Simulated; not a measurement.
## linear P chain under tension and compression

Aim: how do moment and conductance of the linear P chain follow its length?

Calculated with an electronic-structure code; DFT RPBE, plane waves, PAW; relaxation of a chain's period, in the first sound run; inputs show where later runs differ.

## Step 1: Starting point

The cell holds 1 atom: 1 P. Cell: a = 7.500 Å, b = 7.500 Å, c = 1.990 Å, α = 90.0°, β = 90.0°, γ = 90.0°. Vacuum lies along a and b. The structure's axis is c.

Coordinates:

```cif
data_structure
_symmetry_space_group_name_H-M 'P 1'
_symmetry_Int_Tables_number 1
_cell_length_a 7.5000
_cell_length_b 7.5000
_cell_length_c 1.9902
_cell_angle_alpha 90.000
_cell_angle_beta 90.000
_cell_angle_gamma 90.000
_cell_volume 111.95
loop_
_atom_site_label
_atom_site_type_symbol
_atom_site_fract_x
_atom_site_fract_y
_atom_site_fract_z
_atom_site_occupancy
P1 P 0.50000 0.50000 0.00000 1
```

## Step 2: The relaxed wire

Band widths follow the bond lengths, so the chain is relaxed first. The atoms and the third cell vector are free; the box across stays fixed as vacuum. Moments are seeded so that a magnetic state can form if it lies lower. A Fermi-Dirac smearing is set since the result may be a metal. The pressure printed is a third of the stress's trace over the whole box, vacuum included; only the stress along the axis is relaxed.

The input, input.yaml:

```yaml
crystal:
  lattice:
    - [7.5, 0.0, 0.0]
    - [0.0, 7.5, 0.0]
    - [0.0, 0.0, 1.9902]
  atoms:
    - { symbol: P, position: [0.5, 0.5, 0.0], spin: 0.3 }
magnetization:
  spin_polarized: true
kpoints:
  mp_grid: { grid: [1, 1, 41] }
scf:
  occupations: { method: fermi_dirac, width: 0.05 }
hamiltonian:
  xc: rpbe
relax:
  cell: { fix: [a, b, alpha, beta, gamma] }
  max_steps: 60
```

On the command line:

```
> dft run input.yaml --threads 4 --pin off --max-ram 8192MiB --backend cpu --events-out ev --progress --plain --runs-dir out
```

Numbers of over 12 decimals in the logs are rounded to 6 here.

Output:

```text
Engine: dft, aarch64-unknown-linux-gnu
Pseudopotentials: kind: paw
Pseudopotential: P, paw, valence charge 5, recommended cutoff 420 eV (normal), P.paw
Functional definition: RPBE
  parameter kappa = 0.804
  parameter beta = 0.066725
  exchange = rpbe_x(kappa = kappa, mu = beta*pi^2/3)
  correlation = pbe_c(beta = beta)
Crystal: 1 atoms, lattice volume = 111.949 Å³
Basis set: ecut = 420 eV, 2199 PW (Γ), exchange–correlation on 108×108×30 points (8 copies of the dense FFT grid, shifted against one another)
Bands: 7, of which v1, the nominal top of the filled ones, is band 3 counted from 1 (2 counted from 0)
Symmetry: 16 space group operations
Space group: P4/mmm (ITA 123), of the structure as read, at distance tolerance 4.8e-5 Å
Magnetic group: BNS 123.339 (UNI 999), of the structure as read, at distance tolerance 4.8e-5 Å
k-points: 21 of 41
Non-local potential: P, projectors of the file, l = 0: 2, l = 1: 2, l = 2: 2
PAW form: soft (Blöchl's): semilocal exchange-correlation on the pseudo side does not see the compensation charge
PAW frozen core: P, regenerated for the run's functional, and the local potential with it (the file was generated under x = pbe(κ = 0.804, μ = 0.219515), c = pbe(β = 0.066725))
PAW one-centre angular grid: P, 110 points (default); XC on 64 Gauss nodes
Initial density: superposition of atomic densities (neutral atoms: chi_scale 0, normalization atom)
Starting moments: Σ|m| = 0.3 μB on 1 of 1 site
Initial wavefunctions: pseudopotential atomic-orbital guess
Functional: x = rpbe, c = pbe(β = 0.066725)
SCF iter   1: F=—  HF=-757.860664 eV  |F-HF|=—  |Δ(HF+E_count)|=         —  Δρ=8.03e-3 (↑5.54e-3 ↓8.03e-3)  dr2=2.50e-1  dr2_m=8.82e-3  M=0.071 μB ∫|m|=0.073 μB  β_m=0.30  ethr=3.10e-3  ⟨swp⟩=6.5  Hψ=3127  notcnv=0
preconditioner: auto → none  [insulator: Δε(μ)=0.214 eV  Ē_g=10.000 eV  σ=0.050 eV  W_gap=0.71  n_scr=8 (ndim 8)  ℏωp=6.9 eV  f_vac=0.594  D(μ)=0.54/eV (n_scr^D=4)  ε∞_Penn≈1.5]
SCF iter   2: F=—  HF=-757.790428 eV  |F-HF|=—  |Δ(HF+E_count)|=   7.02e-2  Δρ=5.00e-3 (↑3.49e-3 ↓5.00e-3)  dr2=7.87e-2  dr2_m=4.54e-3  M=0.070 μB ∫|m|=0.071 μB  β_m=0.30  ethr=3.10e-3  ⟨swp⟩=1.6  Hψ=690  notcnv=0  defer=3
SCF iter   3: F=—  HF=-757.764655 eV  |F-HF|=—  |Δ(HF+E_count)|=   2.58e-2  Δρ=2.18e-3 (↑2.18e-3 ↓1.54e-3)  dr2=4.02e-3  dr2_m=2.70e-3  M=0.066 μB ∫|m|=0.066 μB  β_m=0.30  ethr=1.57e-3  ⟨swp⟩=2.8  Hψ=596  notcnv=0  defer=11
SCF iter   4: F=—  HF=-757.766953 eV  |F-HF|=—  |Δ(HF+E_count)|=   2.30e-3  Δρ=1.71e-3 (↑9.17e-4 ↓1.71e-3)  dr2=4.39e-3  dr2_m=1.39e-3  M=0.061 μB ∫|m|=0.061 μB  β_m=0.30  ethr=8.04e-5  ⟨swp⟩=2.5  Hψ=621  notcnv=0  defer=11
SCF iter   5: F=—  HF=-757.766074 eV  |F-HF|=—  |Δ(HF+E_count)|=   8.79e-4  Δρ=9.34e-4 (↑9.34e-4 ↓9.22e-4)  dr2=1.65e-5  dr2_m=8.77e-4  M=0.055 μB ∫|m|=0.055 μB  β_m=0.30  ethr=8.04e-5  ⟨swp⟩=2.3  Hψ=529  notcnv=0  defer=11
SCF iter   6: F=—  HF=-757.766658 eV  |F-HF|=—  |Δ(HF+E_count)|=   5.85e-4  Δρ=7.41e-4 (↑7.25e-4 ↓7.41e-4)  dr2=2.60e-6  dr2_m=5.51e-4  M=0.049 μB ∫|m|=0.049 μB  β_m=0.30  ethr=3.30e-7  ⟨swp⟩=2.5  Hψ=444  notcnv=0  defer=10
SCF iter   7: F=—  HF=-757.767030 eV  |F-HF|=—  |Δ(HF+E_count)|=   3.71e-4  Δρ=5.95e-4 (↑5.95e-4 ↓5.93e-4)  dr2=3.45e-8  dr2_m=3.62e-4  M=0.044 μB ∫|m|=0.044 μB  β_m=0.30  ethr=5.20e-8  ⟨swp⟩=2.4  Hψ=424  notcnv=0  defer=10
Mixer restart at iter 7: flushing history
spin-set hold released at iteration 7 (site moments contracting): the magnetisation degrees of freedom join the quasi-Newton model from the next iteration; the mixer history was flushed
SCF iter   8: F=—  HF=-757.767277 eV  |F-HF|=—  |Δ(HF+E_count)|=   2.47e-4  Δρ=4.90e-4 (↑4.90e-4 ↓4.88e-4)  dr2=3.24e-8  dr2_m=2.45e-4  M=0.039 μB ∫|m|=0.039 μB  β_m=0.47  ethr=6.89e-10  ⟨swp⟩=3.5  Hψ=531  notcnv=0  defer=10
SCF iter   9: F=—  HF=-757.767790 eV  |F-HF|=—  |Δ(HF+E_count)|=   5.14e-4  Δρ=1.88e-4 (↑1.87e-4 ↓1.88e-4)  dr2=1.11e-8  dr2_m=3.62e-5  M=0.018 μB ∫|m|=0.018 μB  β_m=0.82  ethr=6.47e-10  ⟨swp⟩=4.2  Hψ=594  notcnv=0  defer=10
SCF iter  10: F=—  HF=-757.767903 eV  |F-HF|=—  |Δ(HF+E_count)|=   1.13e-4  Δρ=3.57e-5 (↑3.57e-5 ↓3.54e-5)  dr2=4.05e-9  dr2_m=1.30e-6  M=0.004 μB ∫|m|=0.004 μB  β_m=0.91  ethr=2.23e-10  ⟨swp⟩=4.6  Hψ=638  notcnv=0  defer=10
SCF iter  11: F=—  HF=-757.767908 eV  |F-HF|=—  |Δ(HF+E_count)|=   4.41e-6  Δρ=1.31e-5 (↑1.31e-5 ↓1.13e-5)  dr2=1.71e-8  dr2_m=1.51e-7  M=-0.001 μB ∫|m|=0.001 μB  β_m=0.80  ethr=8.10e-11  ⟨swp⟩=6.0  Hψ=938  notcnv=0
SCF iter  12: F=—  HF=-757.767908 eV  |F-HF|=—  |Δ(HF+E_count)|=   4.05e-7  Δρ=4.15e-6 (↑3.72e-6 ↓4.15e-6)  dr2=1.04e-9  dr2_m=1.58e-8  M=-0.000 μB ∫|m|=0.000 μB  β_m=0.72  ethr=8.10e-11  ⟨swp⟩=4.2  Hψ=755  notcnv=0
SCF iter  13: F=—  HF=-757.767908 eV  |F-HF|=—  |Δ(HF+E_count)|=   4.67e-8  Δρ=6.38e-7 (↑5.64e-7 ↓6.38e-7)  dr2=2.13e-11  dr2_m=3.67e-10  M=-0.000 μB ∫|m|=0.000 μB  β_m=0.86  ethr=2.08e-11  ⟨swp⟩=3.9  Hψ=706  notcnv=0
SCF iter  14: F=—  HF=-757.767908 eV  |F-HF|=—  |Δ(HF+E_count)|=   1.02e-9  Δρ=1.13e-7 (↑1.06e-7 ↓1.13e-7)  dr2=4.93e-13  dr2_m=1.23e-11  M=0.000 μB ∫|m|=0.000 μB  β_m=0.93  ethr=1.00e-12  ⟨swp⟩=3.1  Hψ=640  notcnv=0
SCF iter  15: F=-757.767908 eV  HF=-757.767908 eV  |F-HF|=1.14e-12  |Δ(HF+E_count)|=  3.92e-11  Δρ=2.35e-8 (↑2.00e-8 ↓2.35e-8)  dr2=9.02e-14  dr2_m=4.77e-13  M=0.000 μB ∫|m|=0.000 μB  ethr=1.00e-12  ⟨swp⟩=1.2  Hψ=427  notcnv=0
WARN: the starting moments were not kept: the SCF closed with an absolute magnetisation of 2.8e-6 μB, where they sum to 0.3 μB in size (1 site). That is at most 0.1 of that sum. Measured as dr2_m measures the in/out step, that magnetisation stands 1.9e-12 eV from none, at or under the dr2_threshold of 1.0e-7 eV: it is no larger than a step whose dr2_m would equal this threshold. The system may hold no moment; this SC [...]
SCF 1 converged in 15 iterations: F = -757.767908 eV  dr2 = 9.02e-14
  greatest PAW one-centre occupation: 0.819 electrons in one spin orbital (limit 2), on the P atom at site 0 (counted from 0), in its partial waves of l = 0
relax step   1: F+E_penalty+E_count = -757.76790802 eV  Δ(F+E_penalty+E_count) = +0.000e0 eV  max|allowed force component| = 0.000e0 eV/Å  Δτ_max = 0.0000 Å  P = +2.235 GPa  Ω = 111.949 Å³  fix = [a, b, alpha, beta, gamma]  reactions: a +0.087, b +0.087 GPa  (15 SCF iters, dr2 threshold 1.00e-7 eV, accepted)
Crystal: 1 atoms, lattice volume = 116.715 Å³
Basis set: ecut = 420 eV, 2287 PW (Γ), exchange–correlation on 108×108×30 points (8 copies of the dense FFT grid, shifted against one another)
Initial density: handed on by an earlier stage of this run
[...]
SCF iter   3: F=—  HF=-757.908099 eV  |F-HF|=—  |Δ(HF+E_count)|=   3.55e-4  Δρ=4.52e-5 (↑3.61e-5 ↓4.52e-5)  dr2=4.84e-6  dr2_m=4.11e-7  M=-0.000 μB ∫|m|=0.000 μB  β_m=0.61  ethr=1.73e-5  ⟨swp⟩=2.2  Hψ=396  notcnv=0
SCF iter   4: F=—  HF=-757.908099 eV  |F-HF|=—  |Δ(HF+E_count)|=   1.44e-8  Δρ=1.39e-5 (↑7.86e-6 ↓1.39e-5)  dr2=4.03e-7  dr2_m=4.54e-8  M=-0.000 μB ∫|m|=0.000 μB  β_m=0.69  ethr=9.68e-8  ⟨swp⟩=2.8  Hψ=437  notcnv=0
iter 5 did not close the SCF: its close was put off for a magnetic moment that had not settled (scf_convergence_deferred on its scf_iter line)
SCF iter   5: F=-757.908099 eV  HF=-757.908099 eV  |F-HF|=7.61e-9  |Δ(HF+E_count)|=   5.51e-8  Δρ=2.18e-6 (↑2.18e-6 ↓1.55e-6)  dr2=4.31e-9  dr2_m=2.85e-9  M=-0.000 μB ∫|m|=0.000 μB  β_m=0.82  ethr=2.00e-9  ⟨swp⟩=5.2  Hψ=834  notcnv=0
iter 6 did not close the SCF: its close was put off for a magnetic moment that had not settled (scf_convergence_deferred on its scf_iter line)
SCF iter   6: F=-757.908099 eV  HF=-757.908099 eV  |F-HF|=7.00e-11  |Δ(HF+E_count)|=   9.73e-9  Δρ=2.08e-7 (↑2.08e-7 ↓1.96e-7)  dr2=4.81e-11  dr2_m=3.53e-11  M=-0.000 μB ∫|m|=0.000 μB  β_m=0.90  ethr=8.61e-11  ⟨swp⟩=1.6  Hψ=869  notcnv=0
SCF iter   7: F=-757.908099 eV  HF=-757.908099 eV  |F-HF|=1.36e-12  |Δ(HF+E_count)|=  9.89e-11  Δρ=2.67e-8 (↑2.34e-8 ↓2.67e-8)  dr2=1.57e-13  dr2_m=6.42e-13  M=-0.000 μB ∫|m|=0.000 μB  ethr=1.00e-12  ⟨swp⟩=1.0  Hψ=826  notcnv=0
the starting moments were not kept: the SCF closed with an absolute magnetisation of 7.1e-7 μB, where they sum to 0.3 μB in size (1 site). That is at most 0.1 of that sum. Measured as dr2_m measures the in/out step, that magnetisation stands 8.0e-14 eV from none, at or under the dr2_threshold of 1.0e-7 eV: it is no larger than a step whose dr2_m would equal this threshold.
SCF 3 converged in 7 iterations: F = -757.908099 eV  dr2 = 1.57e-13
  greatest PAW one-centre occupation: 0.822 electrons in one spin orbital (limit 2), on the P atom at site 0 (counted from 0), in its partial waves of l = 0
relax step   3: F+E_penalty+E_count = -757.90809887 eV  Δ(F+E_penalty+E_count) = -1.078e-2 eV  max|allowed force component| = 0.000e0 eV/Å  Δτ_max = 0.0000 Å  P = +0.021 GPa  Ω = 118.696 Å³  energy of the carried Pulay correction = -1.216e-4 eV  fix = [a, b, alpha, beta, gamma]  reactions: a +0.090, b +0.090 GPa  (7 SCF iters, dr2 threshold 1.00e-7 eV, accepted)
[...]
relax step   4: F+E_penalty+E_count = -757.90814400 eV  Δ(F+E_penalty+E_count) = -4.513e-5 eV  max|allowed force component| = 0.000e0 eV/Å  Δτ_max = 0.0000 Å  P = +0.057 GPa  Ω = 118.584 Å³  energy of the carried Pulay correction = -1.197e-4 eV  fix = [a, b, alpha, beta, gamma]  reactions: a +0.089, b +0.089 GPa  (5 SCF iters, dr2 threshold 3.28e-8 eV, accepted)
Initial wavefunctions: pseudopotential atomic-orbital guess (no wavefunctions were taken with the density)
iter 1 solved again at ethr=6.98e-7 eV; its pass at ethr=3.10e-3 eV (dr2=3.49e-5 eV) is discarded
SCF iter   1: F=—  HF=-757.908536 eV  |F-HF|=—  |Δ(HF+E_count)|=         —  Δρ=2.13e-5 (↑2.13e-5 ↓2.13e-5)  dr2=2.03e-7  dr2_m=4.43e-12  M=0.000 μB ∫|m|=0.000 μB  β_m=0.30  ethr=6.98e-7  ⟨swp⟩=3.3  Hψ=3972  notcnv=0
preconditioner: auto → none  [insulator: Δε(μ)=0.419 eV  Ē_g=10.163 eV  σ=0.050 eV  W_gap=0.87  n_scr=8 (ndim 8)  ℏωp=7.1 eV  f_vac=0.626  D(μ)=0.44/eV (n_scr^D=0)  ε∞_Penn≈1.5]
SCF iter   2: F=—  HF=-757.908537 eV  |F-HF|=—  |Δ(HF+E_count)|=   7.19e-7  Δρ=1.50e-5 (↑1.50e-5 ↓1.50e-5)  dr2=1.01e-7  dr2_m=2.55e-12  M=0.000 μB ∫|m|=0.000 μB  β_m=0.65  ethr=4.06e-9  ⟨swp⟩=2.6  Hψ=420  notcnv=0
SCF iter   3: F=—  HF=-757.908538 eV  |F-HF|=—  |Δ(HF+E_count)|=   1.06e-6  Δρ=5.48e-7 (↑5.48e-7 ↓5.43e-7)  dr2=9.53e-10  dr2_m=3.84e-14  M=0.000 μB ∫|m|=0.000 μB  β_m=0.56  ethr=2.01e-9  ⟨swp⟩=2.0  Hψ=400  notcnv=0
SCF iter   4: F=—  HF=-757.908539 eV  |F-HF|=—  |Δ(HF+E_count)|=   2.55e-7  Δρ=2.77e-7 (↑2.77e-7 ↓2.74e-7)  dr2=2.33e-10  dr2_m=1.84e-14  M=0.000 μB ∫|m|=0.000 μB  β_m=0.78  ethr=1.91e-11  ⟨swp⟩=2.4  Hψ=423  notcnv=0
SCF iter   5: F=-757.908539 eV  HF=-757.908539 eV  |F-HF|=1.14e-13  |Δ(HF+E_count)|=  1.01e-10  Δρ=2.18e-8 (↑2.13e-8 ↓2.18e-8)  dr2=2.29e-12  dr2_m=7.64e-16  M=0.000 μB ∫|m|=0.000 μB  ethr=1.00e-12  ⟨swp⟩=5.2  Hψ=1229  notcnv=0
the starting moments were not kept: the SCF closed with an absolute magnetisation of 1.8e-8 μB, where they sum to 0.3 μB in size (1 site). That is at most 0.1 of that sum. Measured as dr2_m measures the in/out step, that magnetisation stands 5.1e-17 eV from none, at or under the dr2_threshold of 1.0e-11 eV: it is no larger than a step whose dr2_m would equal this threshold.
SCF 5 converged in 5 iterations: F = -757.908539 eV  dr2 = 2.29e-12
relax step   5: F+E_penalty+E_count = -757.90853854 eV  Δ(F+E_penalty+E_count) = -3.945e-4 eV  max|allowed force component| = 0.000e0 eV/Å  Δτ_max = 0.0000 Å  P = +0.064 GPa  Ω = 118.584 Å³  fix = [a, b, alpha, beta, gamma]  reactions: a +0.092, b +0.092 GPa  stress off target by 7.49e-3 GPa on what of the cell is left free  SCF on the basis re-selected at this cell (its energy is not comparable with the rows above)  (5 SCF iters)
basis re-selected at this cell: Δ(F+E_penalty+E_count) = -3.945e-4 eV, ΔP = +0.007 GPa vs the last step (what re-selecting the basis moved, of the pressure what is left beyond the Pulay correction that the steps carried, after the strain that the cell walked since its last selection, with what the two solves' SCF thresholds leave and, on support functions, any second-order correction that the steps lacked; it is no measure of the basis error at this ecutwfc). This SCF's stress stands 7.49e-3 GPa from its target on what of the cell is left free (relax.cell.stress_tol is 5.00e-2 GPa) and its largest allowed force component is 0.00e0 eV/Å (relax.f_tol is 1.00e-2 eV/Å): [rest of the remark cut]
SCF converged after 5 iterations
Magnetization: 0.0000 μB (2.5000 up, 2.5000 down)
Absolute magnetization: 0.0000 μB (∫|ρ↑−ρ↓|, with the PAW one-centre terms)
Spin contamination: 0.0000 ħ² per cell (⟨S²⟩ above its minimum at these occupations)
Per-site moments (μB) at R_I (Å): [(1.3123310441486162e-9, 0.869618)]
Free energy (F): -757.908539 eV
Harris-Foulkes:  -757.908539 eV  (|F-HF|=1.14e-13)
Internal energy: -757.904671 eV  (E = F + TS)
E sigma→0 (E₀):  -757.906605 eV
Entropy (-TS):   -0.003868 eV (-3.868 meV/atom)
Fermi energy:    -3.500857 eV
--- Per-component energies (eV) ---
  E_band       = -43.397087
  E_kinetic    = 67.668055
  E_local      = -320.541554  (includes V_loc(G=0)·N_el)
  E_nonlocal   = 33.409843
  E_hartree    = 120.694107
  E_xc         = -59.810063
  E_vxc        = -58.192457  (∫ρ·V_xc dr)
  E_paw        = -572.420283  (= ΣΔE_a)
  E_vpaw       = -7.129171  (= ΣTr[D̂ρ^β])
  E_aug_tail   = 0.000003  (compensation charges beyond the density's cutoff)
  E_ewald      = -26.874229
  E_core_change = -0.030550  (= ΣΔE_core)
  E_smearing   = -0.003868  (= −TS)
  E_closure    = -0.000000  (closes the sum)
  Σ components = -757.908539   (vs F -757.908539, Δ=0.00e0)
--- Forces (eV/Å), atoms counted from 1 ---
  atom   1  P      0.00000000     0.00000000     0.00000000
  max |Σ_I F_I| component: 6.31e-30 eV/Å
--- Stress (GPa, compression-positive) ---
        0.092201       0.000000       0.000000
        0.000000       0.092201       0.000000
        0.000000       0.000000       0.007485
  P = ⅓ Tr σ = 0.0640 GPa (0.640 kbar)
--- Relaxed structure (4 steps of the walk, 4 accepted, 1 SCFs on fresh bases) ---
  F+E_penalty+E_count = -757.90853854 eV   max|allowed force component| = 0.000e0 eV/Å   (the final SCF, on the basis selected at the relaxed cell)
  cell:  # Å, volume = 118.5843 Å³
    - [7.5, 0.0, 0.0]
    - [0.0, 7.5, 0.0]
    - [0.0, 0.0, 2.108166]
  atoms:
    - { symbol: P, position: [0.5, 0.5, 0.0] }
```

Elapsed: 4.3 s, on 4 threads of Arm Neoverse V2, shared host; peak memory 0.33 GiB; 14 s of CPU time.

Relaxation path:

| step | energy less that of the first step (eV) | largest force component (eV/Å) | pressure (GPa) | volume (Å³) |
| --- | --- | --- | --- | --- |
| 1 | 0.0000 | 0.0000 | 2.24 | 111.95 |
| 2 | -0.1294 | 0.0000 | 0.70 | 116.72 |
| 3 | -0.1402 | 0.0000 | 0.02 | 118.70 |
| 4 | -0.1402 | 0.0000 | 0.06 | 118.58 |
| 5* | -0.1406 | 0.0000 | 0.06 | 118.58 |

Relaxation steps marked * repeat the geometry before them on a plane-wave basis chosen anew for their cell, so energy and pressure can jump there.

| cell as run | before | after | change |
| --- | --- | --- | --- |
| c (Å) | 1.990 | 2.108 | +5.9 % |

The relaxed structure:

```xyz
1
Lattice="7.5000 0.0000 0.0000 0.0000 7.5000 0.0000 0.0000 0.0000 2.1082" Properties=species:S:1:pos:R:3
P     3.7500    3.7500    0.0000
```

Numbers from this step:

- energy at zero smearing: -757.9066 eV
- cell length along the wire: 2.108 Å

The cell's length comes to 2.108 Å with no moment.

(Continued in part 2 of 3.)

[Logs are printed without paths, hosts, clocks, repeated set-up lines and the standing remarks that a program may print on its own settings, such as how far it seeks lower states.]

[Hosts, paths, dates, database ids (printed as entryN), source tags and the programs' standing remarks are cut or masked in the printed files.]
